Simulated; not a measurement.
An input:

```yaml
crystal:
  lattice:
    - [2.9599311518, 0.0, 0.0]
    - [-1.4799655759, 2.5633755709, 0.0]
    - [0.0, 0.0, 4.6883257217]
  atoms:
    - { symbol: Ti, position: [0.3333333333, 0.6666666667, 0.25] }
    - { symbol: Ti, position: [0.6666666667, 0.3333333333, 0.75] }
hamiltonian:
  xc: revpbe
  pseudopotentials:
    kind: paw_fr
    paw:
      Ti: "pseudopotentials/Ti.paw"
basis:
  ecutwfc: 420
  fft_grid_basis: typed
kpoints:
  mp_grid: { grid: [12, 12, 7], shift: [0, 0, 0] }
magnetization:
  noncollinear: true
  spin_orbit: true
scf:
  occupations: { method: fermi_dirac, width: 0.1 }
```

Terminal output

```
Engine: dft, x86_64-unknown-linux-gnu
Pseudopotentials: kind: paw_fr
Pseudopotential: Ti, paw_fr, valence charge 12, recommended cutoff 420 eV (normal) 
Functional definition: revPBE
  parameter kappa = 1.245
  parameter beta = 0.06672455060314922
  exchange = pbe_x(kappa = kappa, mu = beta*pi^2/3)
  correlation = pbe_c(beta = beta)
non-collinear run that drives no moment, with spin-orbit: no starting moment large enough to seed its density (crystal.atoms[].spin), no starting occupations that ask for one, no magnetisation constraint and no magnetic field, so the semilocal B_xc is pinned to zero
Crystal: 2 atoms, lattice volume = 35.572 Å³
Basis set: ecut = 420 eV, 687 PW (Γ)
Bands: 32, of which v1, the nominal top of the filled ones, is band 24 counted from 1 (23 counted from 0)
Symmetry: 24 space group operations + 24 with time reversal
Magnetic group: BNS 194.264 (UNI 1494), of the structure as read, at distance tolerance 3.3e-5 Å
k-points: 76 of 1008
Projection manifold: j_resolved (fully-relativistic pseudo-atomic orbitals)
Non-local potential: Ti, projectors of the file, l = 0: 3, l = 1: 4, l = 2: 6, l = 3: 2
PAW form: soft (Blöchl's): semilocal exchange-correlation on the pseudo side does not see the compensation charge
PAW frozen core: Ti, regenerated for the run's functional, and the local potential with it (the file was generated under x = pbe(κ = 0.804, μ = 0.2195149727645171), c = pbe(β = 0.06672455060314922))
PAW one-centre angular grid: Ti, 590 points (default); XC on 96 Gauss nodes
Initial density: superposition of atomic densities (chi_scale 0.1, normalization cell)
Initial wavefunctions: pseudopotential atomic-orbital guess
Functional: x = revpbe(κ = 1.245, μ = 0.2195149727645171), c = pbe(β = 0.06672455060314922)
SCF iter   1: F=—  HF=-5006.121346 eV  |F-HF|=—  |Δ(HF+E_count)|=         —  Δρ=5.59e-2  dr2=1.20e0  dr2_m=0.00e0 (ungated)  ethr=3.10e-3  |M|=0.00e0 ∫|m|=0.00e0 μB  |m|>n=0.0e0 m-floor=0.0e0 τ_xc=0.0e0  β_m=0.30  ⟨swp⟩=4.9  Hψ=5871  notcnv=0
SCF iter   2: F=—  HF=-5005.876618 eV  |F-HF|=—  |Δ(HF+E_count)|=   2.45e-1  Δρ=3.47e-2  dr2=4.79e-1  dr2_m=0.00e0 (ungated)  ethr=3.10e-3  |M|=0.00e0 ∫|m|=0.00e0 μB  |m|>n=0.0e0 m-floor=0.0e0 τ_xc=0.0e0  β_m=0.52  ⟨swp⟩=2.2  Hψ=1981  notcnv=0
SCF iter   3: F=—  HF=-5005.751172 eV  |F-HF|=—  |Δ(HF+E_count)|=   1.25e-1  Δρ=6.69e-3  dr2=7.70e-3  dr2_m=0.00e0 (ungated)  ethr=2.00e-3  |M|=0.00e0 ∫|m|=0.00e0 μB  |m|>n=0.0e0 m-floor=0.0e0 τ_xc=0.0e0  β_m=0.70  ⟨swp⟩=3.0  Hψ=2336  notcnv=0
SCF iter   4: F=—  HF=-5005.753405 eV  |F-HF|=—  |Δ(HF+E_count)|=   2.23e-3  Δρ=1.33e-3  dr2=5.68e-4  dr2_m=0.00e0 (ungated)  ethr=3.21e-5  |M|=0.00e0 ∫|m|=0.00e0 μB  |m|>n=0.0e0 m-floor=0.0e0 τ_xc=0.0e0  β_m=0.72  ⟨swp⟩=2.0  Hψ=2481  notcnv=0
SCF iter   5: F=—  HF=-5005.753323 eV  |F-HF|=—  |Δ(HF+E_count)|=   8.18e-5  Δρ=2.29e-4  dr2=1.31e-5  dr2_m=0.00e0 (ungated)  ethr=2.37e-6  |M|=0.00e0 ∫|m|=0.00e0 μB  |m|>n=0.0e0 m-floor=0.0e0 τ_xc=0.0e0  β_m=0.73  ⟨swp⟩=3.0  Hψ=2512  notcnv=0
SCF iter   6: F=—  HF=-5005.753323 eV  |F-HF|=—  |Δ(HF+E_count)|=   1.97e-7  Δρ=8.92e-5  dr2=2.64e-6  dr2_m=0.00e0 (ungated)  ethr=5.44e-8  |M|=0.00e0 ∫|m|=0.00e0 μB  |m|>n=0.0e0 m-floor=0.0e0 τ_xc=0.0e0  β_m=0.81  ⟨swp⟩=2.1  Hψ=1575  notcnv=0
SCF iter   7: F=-5005.753322 eV  HF=-5005.753322 eV  |F-HF|=5.06e-9  |Δ(HF+E_count)|=   3.84e-7  Δρ=5.03e-6  dr2=8.20e-9  dr2_m=0.00e0 (ungated)  ethr=4.17e-10  |M|=0.00e0 ∫|m|=0.00e0 μB  |m|>n=0.0e0 m-floor=0.0e0 τ_xc=0.0e0  ⟨swp⟩=1.0  Hψ=4063  notcnv=0
SCF 1 converged in 7 iterations: F = -5005.753322 eV  dr2 = 8.20e-9
SCF converged after 7 iterations
Magnetization: |M| = 0.0000 μB,  M = (+0.0000, +0.0000, +0.0000) μB
Absolute magnetization: 0.0000 μB (∫|m|)
  site 0: m = (+0.0000, +0.0000, +0.0000) μB, |m| = 0.0000 μB  (R = 1.20 Å)
  site 1: m = (+0.0000, +0.0000, +0.0000) μB, |m| = 0.0000 μB  (R = 1.20 Å)
Free energy (F): -5005.753322 eV
Harris-Foulkes:  -5005.753322 eV  (|F-HF|=5.06e-9)
Internal energy: -5005.675105 eV  (E = F + TS)
E sigma→0 (E₀):  -5005.714214 eV
Entropy (-TS):   -0.078217 eV (-39.109 meV/atom)
Fermi energy:    13.075409 eV
--- Per-component energies (eV) ---
  E_band       = -323.354699
  E_kinetic    = 543.668753
  E_local      = -1650.274902  (includes V_loc(G=0)·N_el)
  E_nonlocal   = 14.497391
  E_hartree    = 676.453708
  E_xc         = -194.878167
  E_vxc        = -243.369532  (∫ρ·V_xc dr)
  E_paw        = -2101.126058  (= ΣΔE_a)
  E_vpaw       = -340.788417  (= ΣTr[D̂ρ^β])
  E_aug_tail   = 0.000240  (compensation charges beyond the density's cutoff)
  E_ewald      = -2293.940413
  E_core_change = -0.075657  (= ΣΔE_core)
  E_smearing   = -0.078217  (= −TS)
  E_closure    = 0.000000  (closes the sum)
  Σ components = -5005.753322   (vs F -5005.753322, Δ=0.00e0)
```

Run time: the run behind this (2 atoms in its input) took 17 s of wall time on one thread (processor not recorded). The program was a development build.
